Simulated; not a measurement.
# What DFT gives for TiClF

```xyz
3
Lattice="-0.0055 2.9651 2.9212 3.0320 -0.0431 2.9589 2.9444 2.9150 0.0446" Properties=species:S:1:pos:R:3 pbc="T T T"
Ti    3.0908    0.1331    2.8928
F     1.6202    1.3059    1.5735
Cl    4.4839    4.4796    4.2533
```

The numbers come from plane-wave PAW DFT: r2SCAN, spin-orbit coupling, 500 eV, 5×5×5 (shifted by 0.5, 0, 0 steps) k points, fermi-dirac occupations (width 0.0701 eV). Nothing was relaxed.

Magnetic state (reached from a saved solution, and it need not be the lowest): Ti1 along (0.71, 0.70, 0.01).

- Stress: The pressure is -3.3 GPa (compression positive), so with the atoms held at these fractions the cell would first shrink; the forces are large, so a full relaxation may end otherwise. The principal stresses -8.8, -2.5, 1.4 GPa differ, so its shape would change too.
- Charges: Bader charges in e: Ti +1.59, Cl -0.74, F -0.84. In the mean Ti gives up most and F takes most.
- Band edges: Within 0.7 eV of the edges, the states project mainly on Ti d (95 %) below the gap and on Ti d (88 %) above it.
- Formation energy: -2.17 eV an atom against the elements' usual phases (free molecules for gases, crystals otherwise, with no correction for O₂ or N₂), so it is bound against them; other compounds may still compete. Relaxing would lower it.
- Moments: Ti1 1.82 μB of spin moment in Bader basins; net size 2.00 μB a cell.
- Electronic structure: The gap on the k mesh is 1.31 eV; the mesh may miss the band edges, so the true gap of this level can be smaller.
- Forces: The largest is on Cl3: 1.13 eV/Å, components (0.42, -0.16, 1.03). It makes 100° with the line to a nearest neighbour, Ti1 at 2.49 Å.

Origin: a cell with a point defect, so it need not be a known compound. Caveats: an odd or shifted mesh can miss the band edges, so this level's true gap may be smaller.

Run time: the run behind this (3 atoms in its input) took 2.2 min on 2 threads of Arm Neoverse V2. Command: `dft run input.yaml --threads 2 --pin off --max-ram 5120MiB --backend cpu --events-out ev --progress --plain --runs-dir out`. The host was shared, and the program was a development build.
